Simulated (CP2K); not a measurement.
The system is CoO.

```
CELL_PARAMETERS angstrom
2.57053 0.00000 0.00000
0.00000 2.57053 0.00000
0.00000 0.00000 2.57053
ATOMIC_POSITIONS crystal
Co 0.00000 0.00000 0.00000
O 0.50000 0.50000 0.50000
```

Measurements of this composition are mostly on another form, of space group No. 225.

Program: CP2K 2026.2. Alike in all runs: task band structure; spin collinear, ferromagnetic start; cell as given; k mesh 10 × 10 × 10.

Task: Order these runs on this cell by their pressure, lowest first.
A. level r2SCAN; potentials or basis POTENTIAL_UZH Co GTH-SCAN-q17, O GTH-SCAN-q6; TZVP-MOLOPT-SCAN-GTH basis; smearing fermi-dirac 0.01 eV; NGRIDS 5; points a segment of the path (NPOINTS) 8; bands added on the path 2; CUTOFF of the grids 1250 Ry
B. level LDA; potentials or basis GTH_POTENTIALS Co GTH-PADE-q17, O GTH-PADE-q6; TZVP-MOLOPT-PBE-GTH basis; smearing fermi-dirac 0.0259 eV; NGRIDS 4; points a segment of the path (NPOINTS) 10; bands added on the path 2; CUTOFF of the grids 850 Ry
C. level PBEsol; potentials or basis POTENTIAL_UZH Co GTH-PBE-q17, O GTH-PBE-q6; TZVP-MOLOPT-PBE-GTH basis; smearing fermi-dirac 0.05 eV; NGRIDS 5; points a segment of the path (NPOINTS) 6; bands added on the path 4; CUTOFF of the grids 850 Ry

Result: B (-8.8 GPa), C (2.1 GPa), A (12.1 GPa).

Caveats: the basis of atomic orbitals isn't converged, which shifts pressures, moduli and gaps; a cell with one magnetic atom can't hold antiferromagnetic order, which such compounds often take; the potentials were made for another functional, which shifts forces and pressure (some runs).

Wall times with 2 atoms in the input: PBEsol band structure, 2.9 min; LDA band structure, 3 min; r2SCAN band structure, 4.9 min. They ran on one thread of Arm Neoverse V1. Launch command: `OMP_NUM_THREADS=1 cp2k.psmp -i coo_bands.inp -o coo_bands.out`. Each time covers all that its run computed. The hosts were shared with other jobs, which can slow a run.
